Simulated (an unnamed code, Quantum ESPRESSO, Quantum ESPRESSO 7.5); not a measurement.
# Band edges of honeycomb GaN, 1 layer under strain

Wanted: deformation of the bands of honeycomb GaN, 1 layer, driven from Python.

Method: plane-wave DFT, PBE, GBRV ultrasoft pseudopotentials (geometry by the unnamed code with PAW datasets; geometry under PBE), in Quantum ESPRESSO 7.5.

### 1. The structure

The cell holds 2 atoms: 1 N and 1 Ga. Its edges and angles: a = 3.210 Å, b = 3.210 Å, c = 15.000 Å, α = 90.0°, β = 90.0°, γ = 120.0°. It derives from GaN. Vacuum lies along c.

This sheet is a model structure: its symmetry is held, and its stability is not tested here.

### 2. Geometry from the unnamed code

The geometry comes first, from a plane-wave PAW code, so that the later runs on this slab share one structure.

input.yaml

```yaml
crystal:
  lattice:
    - [3.21, 0.0, 0.0]
    - [-1.605, 2.7799415461, 0.0]
    - [0.0, 0.0, 15.0]
  atoms:
    - { symbol: "N", position: [0.6666666667, 0.3333333333, 0.5] }
    - { symbol: Ga, position: [0.3333333333, 0.6666666667, 0.5] }
kpoints:
  mp_grid: { grid: [12, 12, 1] }
hamiltonian:
  xc: pbe
scf:
  occupations: { method: fermi_dirac, width: 0.05 }
  convergence: { dr2_threshold: 1.0e-08 }
efield:
  axis: 3
  dipole_correction: true
  ramp_position: 0.97
  ramp_width: 0.04
relax:
  f_tol: 0.01
  cell: { fix: [c, alpha, beta] }
output:
  write_potential: true
  write_density: true
  volumetric_format: npy
```

Run with:

```bash
dft run input.yaml --threads 2 --pin off --max-ram 4096MiB --backend cpu --events-out ev --progress --plain --runs-dir out
```

Numbers of over 12 decimals in the logs are rounded to 6 here.

Log:

```text
Warning: relax.cell: scf.convergence.dr2_threshold = 1e-8 eV is looser than the 2e-10 eV advised for a relaxation that steers and ends on the stress (1e-10 eV for each atom of the cell: 2). What an SCF threshold leaves in a stress goes as its square root, and in the free energy as the threshold itself, and one threshold admits the most on a small cell: [figures from the program's tests cut] Set scf.convergence.dr2_threshold to 2e-10 eV or tighter. The threshold is an SCF's pass mark: one that does not reach it within its budget of iterations ends unconverged, or closes short of it on a stop that the run arms, and scf.convergence.dr2_threshold's page says what that costs each kind of run
Engine: dft, x86_64-unknown-linux-gnu
Pseudopotentials: kind: paw
Pseudopotential: N, paw, valence charge 5, recommended cutoff 420 eV (normal), N.paw
Pseudopotential: Ga, paw, valence charge 13, recommended cutoff 420 eV (normal), Ga.paw
Functional definition: PBE
  parameter kappa = 0.804
  parameter beta = 0.066725
  exchange = pbe_x(kappa = kappa, mu = beta*pi^2/3)
  correlation = pbe_c(beta = beta)
Crystal: 2 atoms, lattice volume = 133.854 Å³
Basis set: ecut = 420 eV, 2655 PW (Γ), exchange–correlation on 48×48×216 points (8 copies of the dense FFT grid, shifted against one another)
Bands: 13, of which v1, the nominal top of the filled ones, is band 9 counted from 1 (8 counted from 0)
Symmetry: 6 space group operations
k-points: 19 of 144 (time reversal used)
Non-local potential: N, projectors of the file, l = 0: 2, l = 1: 2, l = 2: 1
Non-local potential: Ga, projectors of the file, l = 0: 2, l = 1: 2, l = 2: 3, l = 3: 1
PAW form: soft (Blöchl's): semilocal exchange-correlation on the pseudo side does not see the compensation charge
PAW one-centre angular grid: N, 110 points (default); XC on 64 Gauss nodes
PAW one-centre angular grid: Ga, 590 points (default); XC on 64 Gauss nodes
Initial density: superposition of atomic densities (neutral atoms: chi_scale 0, normalization atom), corrected by the library's trained network
Initial wavefunctions: pseudopotential atomic-orbital guess
Functional: x = pbe(κ = 0.804, μ = 0.219515), c = pbe(β = 0.066725)
SCF iter   1: F=—  HF=-4167.205706 eV  |F-HF|=—  |Δ(HF+E_count)|=         —  Δρ=2.32e-3  dr2=6.10e-3  ethr=1.77e-3  p=-0.001 e·Å  D=-9.75e-4 V/Å  ΔV_dip=0.01 eV  dr2_dipole=8.05e-7  V_vac-E_F(+/−)=3.98/3.96 eV  ⟨swp⟩=5.9  Hψ=1432  notcnv=0
efield: sawtooth ramp at fractional position 0.9700 (set: `efield.ramp_position`, or a place that a band, a saddle search or an elastic batch's reference lends), width 0.0400; the density the first Hamiltonian is built on has a dipole p = -0.001 e·Å; the dipole correction subtracts the counter field D = -9.75e-4 V/Å, which shifts the + side's vacuum level by +0.01 eV against the − side's; the planar-averaged density in the ramp window peaks in size at 1.1e-4 e/Å³
preconditioner: auto → none  [insulator: Δε(μ)=2.102 eV  Ē_g=16.045 eV  σ=0.050 eV  W_gap=1.00  n_scr=8 (ndim 8)  ℏωp=13.6 eV  f_vac=0.735  D(μ)=0.00/eV (n_scr^D=0)  ε∞_Penn≈1.7]
SCF iter   2: F=—  HF=-4167.206406 eV  |F-HF|=—  |Δ(HF+E_count)|=   7.00e-4  Δρ=1.41e-3  dr2=2.64e-3  ethr=3.39e-5  p=-0.000 e·Å  D=-2.38e-4 V/Å  ΔV_dip=0.00 eV  dr2_dipole=2.07e-9  V_vac-E_F(+/−)=4.15/4.14 eV  ⟨swp⟩=2.1  Hψ=647  notcnv=0
SCF iter   3: F=—  HF=-4167.206092 eV  |F-HF|=—  |Δ(HF+E_count)|=   3.13e-4  Δρ=5.18e-4  dr2=2.02e-4  ethr=1.47e-5  p=-0.000 e·Å  D=-2.94e-4 V/Å  ΔV_dip=0.00 eV  dr2_dipole=3.90e-8  V_vac-E_F(+/−)=4.12/4.12 eV  ⟨swp⟩=2.1  Hψ=359  notcnv=0
SCF iter   4: F=—  HF=-4167.206399 eV  |F-HF|=—  |Δ(HF+E_count)|=   3.06e-4  Δρ=6.41e-5  dr2=4.04e-6  ethr=1.12e-6  p=-0.000 e·Å  D=-3.95e-5 V/Å  ΔV_dip=0.00 eV  dr2_dipole=1.02e-9  V_vac-E_F(+/−)=4.17/4.17 eV  ⟨swp⟩=2.0  Hψ=414  notcnv=0
SCF iter   5: F=—  HF=-4167.206418 eV  |F-HF|=—  |Δ(HF+E_count)|=   1.94e-5  Δρ=2.35e-5  dr2=4.67e-7  ethr=2.24e-8  p=-0.000 e·Å  D=-4.90e-6 V/Å  ΔV_dip=0.00 eV  dr2_dipole=5.27e-12  V_vac-E_F(+/−)=4.18/4.18 eV  ⟨swp⟩=2.0  Hψ=466  notcnv=0
SCF iter   6: F=—  HF=-4167.206421 eV  |F-HF|=—  |Δ(HF+E_count)|=   2.69e-6  Δρ=6.67e-6  dr2=5.87e-8  ethr=2.59e-9  p=-0.000 e·Å  D=-9.03e-6 V/Å  ΔV_dip=0.00 eV  dr2_dipole=1.38e-10  V_vac-E_F(+/−)=4.18/4.18 eV  ⟨swp⟩=2.0  Hψ=466  notcnv=0
SCF iter   7: F=-4167.206421 eV  HF=-4167.206421 eV  |F-HF|=1.16e-9  |Δ(HF+E_count)|=   9.39e-8  Δρ=1.99e-6  dr2=4.95e-9  ethr=5.56e-11  p=0.000 e·Å  D=1.50e-6 V/Å  ΔV_dip=-0.00 eV  dr2_dipole=8.15e-11  V_vac-E_F(+/−)=4.18/4.18 eV  ⟨swp⟩=8.7  Hψ=1507  notcnv=0
SCF 1 converged in 7 iterations: F = -4167.206421 eV  dr2 = 4.95e-9
  greatest PAW one-centre occupation: 0.996 electrons in one spin orbital (limit 2), on the Ga atom at site 1 (counted from 0), in its partial waves of l = 2
relax step   1: F+E_penalty+E_count = -4167.20642085 eV  Δ(F+E_penalty+E_count) = +0.000e0 eV  max|allowed force component| = 1.621e-5 eV/Å  Δτ_max = 0.0000 Å  P = +0.061 GPa  Ω = 133.854 Å³  fix = [c, alpha, beta]  reactions: c +0.000 GPa  (7 SCF iters, accepted)
Crystal: 2 atoms, lattice volume = 133.950 Å³
Initial density: handed on by an earlier stage of this run
Initial wavefunctions: those handed on with the density
iter 1 solved again at ethr=9.78e-8 eV; its pass at ethr=3.10e-3 eV (dr2=1.76e-5 eV) is discarded
SCF iter   1: F=—  HF=-4167.206409 eV  |F-HF|=—  |Δ(HF+E_count)|=         —  Δρ=1.01e-4  dr2=1.79e-5  ethr=9.78e-8  p=0.000 e·Å  D=1.50e-6 V/Å  ΔV_dip=-0.00 eV  dr2_dipole=1.54e-10  V_vac-E_F(+/−)=4.18/4.18 eV  ⟨swp⟩=2.1  Hψ=1661  notcnv=0
efield: sawtooth ramp at fractional position 0.9700 (set: `efield.ramp_position`, or a place that a band, a saddle search or an elastic batch's reference lends), width 0.0400; the density the first Hamiltonian is built on has a dipole p = 0.000 e·Å; the dipole correction subtracts the counter field D = 1.50e-6 V/Å, which shifts the + side's vacuum level by -0.00 eV against the − side's; the planar-averaged density in the ramp window peaks in size at 7.4e-6 e/Å³
preconditioner: auto → none  [insulator: Δε(μ)=2.157 eV  Ē_g=16.097 eV  σ=0.050 eV  W_gap=1.00  n_scr=8 (ndim 8)  ℏωp=13.6 eV  f_vac=0.734  D(μ)=0.00/eV (n_scr^D=0)  ε∞_Penn≈1.7]
SCF iter   2: F=—  HF=-4167.206418 eV  |F-HF|=—  |Δ(HF+E_count)|=   8.41e-6  Δρ=8.00e-5  dr2=7.97e-6  ethr=9.78e-8  p=-0.000 e·Å  D=-8.69e-6 V/Å  ΔV_dip=0.00 eV  dr2_dipole=7.40e-11  V_vac-E_F(+/−)=4.19/4.19 eV  ⟨swp⟩=2.0  Hψ=394  notcnv=0
SCF iter   3: F=—  HF=-4167.206415 eV  |F-HF|=—  |Δ(HF+E_count)|=   2.61e-6  Δρ=1.36e-5  dr2=1.13e-7  ethr=4.43e-8  p=-0.000 e·Å  D=-4.43e-6 V/Å  ΔV_dip=0.00 eV  dr2_dipole=4.04e-14  V_vac-E_F(+/−)=4.18/4.18 eV  ⟨swp⟩=2.1  Hψ=310  notcnv=0
SCF iter   4: F=—  HF=-4167.206415 eV  |F-HF|=—  |Δ(HF+E_count)|=  6.58e-10  Δρ=2.68e-6  dr2=5.17e-9  ethr=5.56e-11  p=-0.000 e·Å  D=-4.64e-6 V/Å  ΔV_dip=0.00 eV  dr2_dipole=4.40e-16  V_vac-E_F(+/−)=4.18/4.18 eV  ⟨swp⟩=8.3  Hψ=1519  notcnv=0
SCF iter   5: F=-4167.206415 eV  HF=-4167.206415 eV  |F-HF|=2.20e-10  |Δ(HF+E_count)|=   3.77e-9  Δρ=5.13e-7  dr2=2.35e-10  ethr=2.87e-11  p=-0.000 e·Å  D=-4.65e-6 V/Å  ΔV_dip=0.00 eV  dr2_dipole=2.55e-15  V_vac-E_F(+/−)=4.18/4.18 eV  ⟨swp⟩=7.7  Hψ=1382  notcnv=0
SCF 2 converged in 5 iterations: F = -4167.206415 eV  dr2 = 2.35e-10
relax step   2: F+E_penalty+E_count = -4167.20641506 eV  Δ(F+E_penalty+E_count) = +5.790e-6 eV  max|allowed force component| = 1.696e-5 eV/Å  Δτ_max = 0.0000 Å  P = +0.029 GPa  Ω = 133.950 Å³  energy of the carried Pulay correction = -4.611e-5 eV  fix = [c, alpha, beta]  reactions: c -0.000 GPa  (5 SCF iters, accepted)
Initial wavefunctions: pseudopotential atomic-orbital guess (no wavefunctions were taken with the density)
iter 1 solved again at ethr=4.97e-8 eV; its pass at ethr=3.10e-3 eV (dr2=8.94e-6 eV) is discarded
SCF iter   1: F=—  HF=-4167.206445 eV  |F-HF|=—  |Δ(HF+E_count)|=         —  Δρ=1.58e-6  dr2=6.97e-10  ethr=4.97e-8  p=-0.000 e·Å  D=-4.65e-6 V/Å  ΔV_dip=0.00 eV  dr2_dipole=7.79e-15  V_vac-E_F(+/−)=4.18/4.18 eV  ⟨swp⟩=3.9  Hψ=2298  notcnv=0
efield: sawtooth ramp at fractional position 0.9700 (set: `efield.ramp_position`, or a place that a band, a saddle search or an elastic batch's reference lends), width 0.0400; the density the first Hamiltonian is built on has a dipole p = -0.000 e·Å; the dipole correction subtracts the counter field D = -4.65e-6 V/Å, which shifts the + side's vacuum level by +0.00 eV against the − side's; the planar-averaged density in the ramp window peaks in size at 7.4e-6 e/Å³
eigensolver tolerance schedule: the retry pair's looser diagonalisation over-reported the residual by 12832.76 of it (diagonalisation noise at 0.26 of the residual, at the tolerance the schedule requests for it); recorded, not acted on — ethr = c·dr2/N_el stays at c = 1.0e-1
preconditioner: auto → none  [insulator: Δε(μ)=2.159 eV  Ē_g=16.100 eV  σ=0.050 eV  W_gap=1.00  n_scr=8 (ndim 8)  ℏωp=13.6 eV  f_vac=0.734  D(μ)=0.00/eV (n_scr^D=0)  ε∞_Penn≈1.7]
SCF iter   2: F=-4167.206456 eV  HF=-4167.206456 eV  |F-HF|=3.37e-10  |Δ(HF+E_count)|=   1.12e-5  Δρ=9.49e-7  dr2=6.04e-10  ethr=3.87e-12  p=-0.000 e·Å  D=-4.58e-6 V/Å  ΔV_dip=0.00 eV  dr2_dipole=6.52e-15  V_vac-E_F(+/−)=4.18/4.18 eV  ⟨swp⟩=11.3  Hψ=1829  notcnv=0
SCF 3 converged in 2 iterations: F = -4167.206456 eV  dr2 = 6.04e-10
relax step   3: F+E_penalty+E_count = -4167.20645596 eV  Δ(F+E_penalty+E_count) = -4.089e-5 eV  max|allowed force component| = 1.661e-5 eV/Å  Δτ_max = 0.0000 Å  P = +0.029 GPa  Ω = 133.950 Å³  fix = [c, alpha, beta]  reactions: c +0.000 GPa  stress off target by 4.41e-2 GPa on what of the cell is left free  SCF on the basis re-selected at this cell (its energy is not comparable with the rows above)  (2 SCF iters)
basis re-selected at this cell: Δ(F+E_penalty+E_count) = -4.089e-5 eV, ΔP = +0.000 GPa vs the last step (what re-selecting the basis moved, of the pressure what is left beyond the Pulay correction that the steps carried, after the strain that the cell walked since its last selection, with what the two solves' SCF thresholds leave and, on support functions, any second-order correction that the steps lacked; it is no m [...]
WARN: The output density's exchange-correlation potential varies sharply where the density is thin. Do not read a vacuum level from v_tot or v_xc, or from such a field of the output density. On a cell that repeats whose density bears no net charge and no dipole along the vacuum's axis use v_es (v_loc + v_h of the components); under efield.dipole_correction with no amplitude use v_es + v_field, which holds any externa [...]
SCF converged after 2 iterations
Free energy (F): -4167.206456 eV
Harris-Foulkes:  -4167.206456 eV  (|F-HF|=3.37e-10)
Internal energy: -4167.206456 eV  (E = F + TS)
E sigma→0 (E₀):  -4167.206456 eV
Fermi energy:    -1.688008 eV
Dipole field:    D = -0.000005 V/Å  (p = -0.000003 e·Å, saw-weighted, corrected)
Work function:   Φ+ = 4.1835 eV   Φ− = 4.1834 eV
Levels:          The Fermi level and band energies are counted from a zero that moves with the ramp; work functions are not
--- Per-component energies (eV) ---
  E_band       = -224.448038
  E_kinetic    = 244.537939
  E_local      = -8543.762978  (includes V_loc(G=0)·N_el)
  E_nonlocal   = 472.859708
  E_hartree    = 4084.170331
  E_xc         = -127.706865
  E_vxc        = -132.440570  (∫ρ·V_xc dr)
  E_paw        = -2118.370328  (= ΣΔE_a)
  E_vpaw       = -433.982229  (= ΣTr[D̂ρ^β])
  E_aug_tail   = -0.000031  (compensation charges beyond the density's cutoff)
  E_efield     = 0.000000  (sawtooth field / dipole correction)
  E_vefield    = 0.000013  (∫n·V_field dr)
  E_ewald      = 1821.065768
  E_smearing   = -0.000000  (= −TS)
  E_closure    = 0.000000  (closes the sum)
  Σ components = -4167.206456   (vs F -4167.206456, Δ=0.00e0)
--- Forces (eV/Å), atoms counted from 1 ---
  atom   1  N      0.00000000    -0.00000000    -0.00001648
  atom   2  Ga     0.00000000     0.00000000     0.00001674
  max |Σ_I F_I| component: 2.57e-7 eV/Å
--- Stress (GPa, compression-positive) ---
        0.044075       0.000000      -0.000000
        0.000000       0.044075       0.000000
       -0.000000       0.000000       0.000181
  P = ⅓ Tr σ = 0.0294 GPa (0.294 kbar)
--- Band table (eV; the first three rows and the last of 19) ---
  k-point 0: bands = [... 5 lower, -15.2625, -5.3705, -3.0971, -3.0971, -0.6403, 2.0190, 2.2514, 3.4637]
  k-point 1: bands = [... 5 lower, -15.2251, -5.2609, -3.7225, -3.2386, -0.1810, 2.1084, 2.4206, 3.6307]
  k-point 2: bands = [... 5 lower, -15.1072, -4.9605, -4.9436, -3.6040, 0.6080, 2.3391, 2.8874, 4.0918]
  k-point 18: bands = [... 5 lower, -13.7304, -8.3496, -7.0460, -2.7995, 2.2724, 4.5866, 6.0771, 6.5430]
--- Relaxed structure (2 steps of the walk, 2 accepted, 1 SCFs on fresh bases) ---
  F+E_penalty+E_count = -4167.20645596 eV   max|allowed force component| = 1.661e-5 eV/Å   (the final SCF, on the basis selected at the relaxed cell)
  cell:  # Å, volume = 133.9501 Å³
    - [3.211150, 0.0, 0]
    - [-1.605575, 2.780937, 0]
    - [0, 0, 15.0]
  atoms:
    - { symbol: N, position: [0.666667, 0.333333, 0.500000] }
    - { symbol: Ga, position: [0.333333, 0.666667, 0.500000] }
```

Run time: 4 s. Hardware: 2 threads of AMD EPYC 7R43, shared host; peak memory 0.46 GiB; 7.7 s of CPU time.

Little changed from the start: no atom moved by 0.005 Å and no cell edge by 0.1 %.

This step gave:

* free energy: -4167.2065 eV
* Fermi energy: -1.688 eV
* gap by band count: 2.159 eV
* symmetry operations: 6
* dipole along the normal: -3.49e-6 e·Å
* vacuum level at the upper face over a Fermi level inside the gap: 4.183 eV
* vacuum level at the lower face over a Fermi level inside the gap: 4.183 eV

(Continued in part 2 of 2.)

[Logs are printed without paths, hosts, clocks, repeated set-up lines and the standing remarks that a program may print on its own settings, such as how far it seeks lower states.]

[Hosts, paths, dates, database ids (printed as entryN), source tags and the programs' standing remarks are cut or masked in the printed files.]

[Maps of the electrostatic potential energy from the unnamed code leave out the sawtooth potential of an applied field or a dipole correction, so their vacuum need not be flat; planar profiles and work functions include it.]
